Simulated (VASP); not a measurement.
Here is a VASP 6.6.1 calculation.

Contents of INCAR:

```
PREC     = Accurate       # precision mode
ENCUT    = 520            # plane-wave cutoff, eV
EDIFF    = 1E-7           # SCF threshold, eV
ISMEAR   = 0              # smearing method
SIGMA    = 0.05           # smearing width, eV
LREAL    = False          # projectors in reciprocal space
LASPH    = True           # aspherical terms in the spheres
NELM     = 100            # most SCF steps
ALGO     = Fast           # electronic algorithm
ISIF     = 2              # what is computed and relaxed
LWAVE    = False          # write WAVECAR
LCHARG   = False          # write CHGCAR
GGA      = PE             # functional
NBANDS   = 21             # bands
```

File KPOINTS:

```
Automatic mesh
0
Gamma
  6 6 6
```

File POSCAR:

```
SnGe
1.0
    3.6072911557      0.0000000000      0.0000000000
    0.0000000000      3.6072911557      0.0000000000
    0.0000000000      0.0000000000      3.6072911557
Sn Ge
1 1
Direct
    0.0000000000      0.0000000000      0.0000000000
    0.5000000000      0.5000000000      0.5000000000
```

Potentials or basis: VASP PAW PBE potentials, release 64 (Sn_d, Ge_d).

Command:

```sh
$ cat potpaw_PBE.64/Sn_d/POTCAR potpaw_PBE.64/Ge_d/POTCAR > POTCAR
$ mpirun -np 1 vasp_std > vasp.out
```

(1) Predict the pressure.

(2) Estimate the band gap on the k mesh.

Results:

(1) -0.1 GPa.

(2) none (metal or under the smearing width).

Time and hardware: the PBE single point behind this (2 atoms in its input) took 11 s on one MPI rank of Intel Xeon 6975P-C (Granite Rapids). The host was shared with other jobs, which can slow a run.
